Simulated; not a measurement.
The calculation used an electronic-structure code, DFT PBE, scalar-relativistic, plane waves, PAW. All cells share a 420 eV cutoff and Γ-centred k meshes spaced at most about 0.3 Å⁻¹ (about 0.25 or finer for metals, 2π included). No spin polarisation.

These are static total energies at zero pressure.

Two relaxed structures of Cu₃SbP₄:

A.

```
CELL_PARAMETERS angstrom
3.85047 0.00000 0.00000
-1.92523 3.33460 0.00000
0.00000 0.00000 12.45732
ATOMIC_POSITIONS crystal
Cu 0.00000 0.00000 0.20497
Cu 0.33333 0.66667 0.06247
Cu 0.33333 0.66667 0.44805
Sb 0.00000 0.00000 0.74255
P 0.00000 0.00000 0.02013
P 0.00000 0.00000 0.39696
P 0.33333 0.66667 0.62973
P 0.33333 0.66667 0.25514
```

B.

```
CELL_PARAMETERS angstrom
3.80497 0.00000 0.00000
0.00000 3.84531 5.33111
0.00000 -3.84531 5.33111
ATOMIC_POSITIONS crystal
Cu 0.00000 0.99301 0.99301
Cu 0.50000 0.98948 0.51117
Cu 0.50000 0.51117 0.98948
Sb 0.00000 0.51004 0.51004
P 0.50000 0.35195 0.35195
P 0.00000 0.35976 0.91087
P 0.00000 0.91087 0.35976
P 0.50000 0.87372 0.87372
```

Question: Which is lower in energy, and by how much?

Answer: B is lower, by 25 meV/atom. A has space group P3m1 (No. 156), 20.0 Å³/atom and no gap on its mesh; B has space group Amm2 (No. 38), 19.5 Å³/atom and no gap. Counting P atoms around Cu and Sb (those within 1.25 times the shortest such distance or 1.15 times the sum of covalent radii; a slash parts the counts of unlike sites), A has Cu 4/5, Sb 3 and B has Cu 4, Sb 4. Even the lower one lies +0.14 eV/atom against the reference forms of the elements (uncorrected), so neither is stable at this level. In A, Cu on its first site has 5 P at 2.30–2.39 Å and 3 Cu at 2.84 Å; around Sb lie 3 P at 2.63 Å; P on its first site is surrounded by 4 Cu at 2.28–2.30 Å; 5 more sites not described. In B, around Cu on a site of symmetry mm2 lie 4 P at 2.29–2.30 Å; Sb is surrounded by 4 P at 2.50–2.54 Å; around P on a site of symmetry mm2 lie 2 Cu at 2.28 Å and 2 Sb at 2.54 Å; 3 more sites not described. Both come from invented guesses. The lowest form computed isn't among them: it has space group P-43m (No. 215), 19.5 Å³/atom and lies 39 meV/atom below the best shown.

For metals, differences of a few meV/atom aren't resolved. Weakly bound directions are ill-defined at this level, which has no dispersion term (P3m1), and this can change margins and order among such cells. Spin–orbit coupling, which can matter for Sb, is left out. Cells relaxed within their symmetry can be saddle points. Some candidate types were left out of the draw beforehand, so a known form may be missing.
